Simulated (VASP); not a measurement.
# InP, G0W0 in imaginary time on PBE: which settings are enough?

InP, F-43m (no. 216), 2 atoms in the cell. PBE, GW; PAW potentials In_d_GW, P_GW (PBE set). VASP 6.6.1.

Wanted: quasiparticle gap at the zone centre within 0.1 eV; correction of the gap between the band edges on the mesh within 0.1 eV.

GW scheme: G0W0 low-scaling; Iterations: 1; Orbital cutoff (eV): 350.

Correction of the gap between the band edges on the mesh: the quasiparticle gap less the starting one, each between the band edges on the mesh, wherever they lie.

POSCAR:
```
InP
1.0
    0.0000000000      2.9305000000      2.9305000000
    2.9305000000      0.0000000000      2.9305000000
    2.9305000000      2.9305000000      0.0000000000
In P
1 1
Direct
    0.0000000000      0.0000000000      0.0000000000
    0.7500000000      0.7500000000      0.7500000000
```

The series start from Grid for exchange (PRECFOCK): Normal; Frequency points: 12; Response cutoff (eV): 130; Band count (at most all that the basis holds): filled + 1.5 x plane waves under ENCUTGW; k mesh: 2 2 2; Groups of time points: set by MAXMEM. Each series keeps the choices made before it, and each single choice may use up half of a tolerance. Times cover all steps of a run.

## Grid for exchange (PRECFOCK)

| Grid for exchange (PRECFOCK) | Quasiparticle gap at the zone centre (eV) | Correction of the gap between the band edges on the mesh (eV) | Time (s) |
|---|---|---|---|
| Normal | 1.12 | 0.51 | 218 |
| Fast | 1.12 | 0.51 | 96 |
| Low | 1.12 | 0.51 | 71 |

## Frequency points

| Frequency points | Quasiparticle gap at the zone centre (eV) | Correction of the gap between the band edges on the mesh (eV) | Time (s) |
|---|---|---|---|
| 4 | 4.66 | 4.06 | 35 |
| 6 | 1.32 | 0.71 | 52 |
| 8 | 1.06 | 0.46 | 53 |
| 12 | 1.12 | 0.51 | 71 |
| 16 | 1.10 | 0.49 | 94 |
| 20 (reference) | 1.10 | 0.50 | 122 |

## Response cutoff (eV)

| Response cutoff (eV) | Quasiparticle gap at the zone centre (eV) | Correction of the gap between the band edges on the mesh (eV) | Time (s) |
|---|---|---|---|
| 50 | 1.07 | 0.47 | 49 |
| 100 | 1.10 | 0.50 | 60 |
| 130 | 1.06 | 0.46 | 53 |
| 150 | 1.06 | 0.45 | 52 |
| 200 (reference) | 1.04 | 0.44 | 63 |

## Band count (at most all that the basis holds)

| Band count (at most all that the basis holds) | Quasiparticle gap at the zone centre (eV) | Correction of the gap between the band edges on the mesh (eV) | Time (s) |
|---|---|---|---|
| filled + 0.15 x plane waves under ENCUTGW | 1.28 | 0.67 | 46 |
| filled + 0.4 x plane waves under ENCUTGW | 1.09 | 0.49 | 49 |
| filled + 0.8 x plane waves under ENCUTGW | 1.13 | 0.53 | 43 |
| filled + 1.5 x plane waves under ENCUTGW | 1.06 | 0.46 | 53 |
| filled + 2.0 x plane waves under ENCUTGW (reference) | 1.05 | 0.45 | 53 |

## k mesh

| k mesh | Quasiparticle gap at the zone centre (eV) | Correction of the gap between the band edges on the mesh (eV) | Time (s) |
|---|---|---|---|
| 2 2 2 | 1.06 | 0.46 | 53 |
| 3 3 3 | 1.11 | 0.44 | 224 |
| 4 4 4 (reference) | 1.14 | 0.45 | 1237 |

## Groups of time points

| Groups of time points | Quasiparticle gap at the zone centre (eV) | Correction of the gap between the band edges on the mesh (eV) | Time (s) |
|---|---|---|---|
| set by MAXMEM | 1.11 | 0.44 | 224 |
| 2 | 1.11 | 0.44 | 264 |
| 4 | 1.11 | 0.44 | 225 |

## Question

The rows run from the loosest to the tightest (no order: grid for exchange, groups of time points). For each series: choose the loosest value from which every tighter one stays within half of the tolerance; where there is no order, keep the first row unless others stay within half of the tolerance and take at least 30 % less time, and then take the fastest.

## Answer

- Grid for exchange (PRECFOCK): Low
- Frequency points: 8
- Response cutoff (eV): 130
- Band count (at most all that the basis holds): filled + 1.5 x plane waves under ENCUTGW
- k mesh: 3 3 3
- Groups of time points: set by MAXMEM

A joint check of all choices isn't shown.

## The input

INCAR.step1:
```
PREC = Accurate
ENCUT = 350
ISMEAR = 0
SIGMA = 0.05
LASPH = T
LREAL = F
GGA = PE
ALGO = Normal
EDIFF = 1E-8
NELM = 150
LWAVE = T
LCHARG = F
```

INCAR.step2, as INCAR.step1 but for:
```
- ALGO = Normal
- NELM = 150
+ ALGO = Exact
+ NELM = 1
+ ISTART = 1
+ NBANDS = 260
+ LOPTICS = T
```

INCAR.step3:
```
PREC = Accurate
ENCUT = 350
ISMEAR = 0
SIGMA = 0.05
LASPH = T
LREAL = F
GGA = PE
ALGO = G0W0R
NBANDS = 260
NBANDSGW = 13
ENCUTGW = 130
NOMEGA = 8
PRECFOCK = Low
ISTART = 1
LWAVE = F
LCHARG = F
MAXMEM = 1800
LFOCKSTD = T
```

KPOINTS:
```
Automatic mesh
0
Gamma
  3 3 3
  0 0 0
```

Commands (each step's output is kept before the next begins):
```
cat potpaw_PBE.64/In_d_GW/POTCAR potpaw_PBE.64/P_GW/POTCAR > POTCAR
cp INCAR.step1 INCAR
mpirun -np 4 vasp_std > vasp.out
cp INCAR.step2 INCAR
mpirun -np 4 vasp_std > vasp.out
cp INCAR.step3 INCAR
mpirun -np 4 vasp_std > vasp.out
```

Limits: spin-orbit coupling is left out, which changes the gap somewhat with In; odd meshes miss points of the zone boundary, so the band edges on them can be other ones than on even meshes.

The chosen input took VASP 6.6.1 224 s on 4 cores (Intel Xeon Platinum 8488C (Sapphire Rapids)), a shared host.

## An input that fails: LOPTICS left out

It runs to its end, but against the unchanged starting input it is off by 4.83 eV in the quasiparticle gap at the zone centre, 4.82 eV in the correction of the gap between the band edges on the mesh.

Changes against the starting input:
```
(step 2)
- LOPTICS = True
```
